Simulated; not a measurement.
## Relaxing CdO2

All numbers below come from DFT PBE, scalar-relativistic, plane waves, PAW. Cutoff 420 eV, Γ-centred k mesh, Gaussian smearing, no spin polarisation in the final step.

CdO2 was placed on the beta-cristobalite structure type (Fd-3m, No. 227), with Cd in place of Si, at a guessed volume.

```xyz
6
Lattice="0.0000 3.5794 3.5794 3.5794 0.0000 3.5794 3.5794 3.5794 0.0000" Properties=species:S:1:pos:R:3 pbc="T T T"
Cd    3.5794    3.5794    3.5794
Cd    5.3691    5.3691    5.3691
O     4.4742    4.4742    4.4742
O     4.4742    2.6845    2.6845
O     2.6845    2.6845    4.4742
O     2.6845    4.4742    2.6845
```

Cell and atoms relax at zero pressure; the relaxation can't lower the symmetry of the start. After a coarse first stage the cell is made exact in the group found at 0.06 Å.

Energies over the elements count from the elements' standard structures at the same level (O₂ as a molecule), with no empirical corrections.

Question: What does it relax into?

Answer: It keeps Fd-3m (No. 227). The result has the beta-cristobalite structure. Conventional cell: a = 9.415 Å. Cd is coordinated by 4 O at 2.04 Å; O is coordinated by 2 Cd at 2.04 Å.

```
Cd O
1.0
     0.00000    4.70762    4.70762
     4.70762    0.00000    4.70762
     4.70762    4.70762    0.00000
Cd O
2 4
Cartesian
  4.7076 4.7076 4.7076
  7.0614 7.0614 7.0614
  5.8845 5.8845 5.8845
  5.8845 3.5307 3.5307
  3.5307 3.5307 5.8845
  3.5307 5.8845 3.5307
```

Question: What are its volume, energy, density and gap?

Answer: The volume per atom is 34.78 Å³. The density is 2.30 g/cm³ and the energy over the elements is 0.50 eV/atom. The gap on the 8×8×8 mesh is 0 eV (a metal).

The final run used a 8×8×8 mesh on its 6-atom cell and 0.10 eV smearing. The k mesh leaves about 4 meV/atom of noise in metals. Symmetry constrained the relaxation, so the result can be a saddle point.

Timing: 5 timed runs behind this (inputs of 2 to 6 atoms) took 3.8 s to 1.7 min of wall time each (median 39 s), on one thread (processor not recorded). Among them: PBE single point, 3.8 s; PBE cell relaxation (2 runs), 54 s to 1.7 min each. Launch command of the longest: `dft run input.yaml --threads 1 --pin off --max-ram 2560MiB --backend cpu --events-out ev --progress --plain --runs-dir out`. Each time covers all that its run computed. The program was a development build.
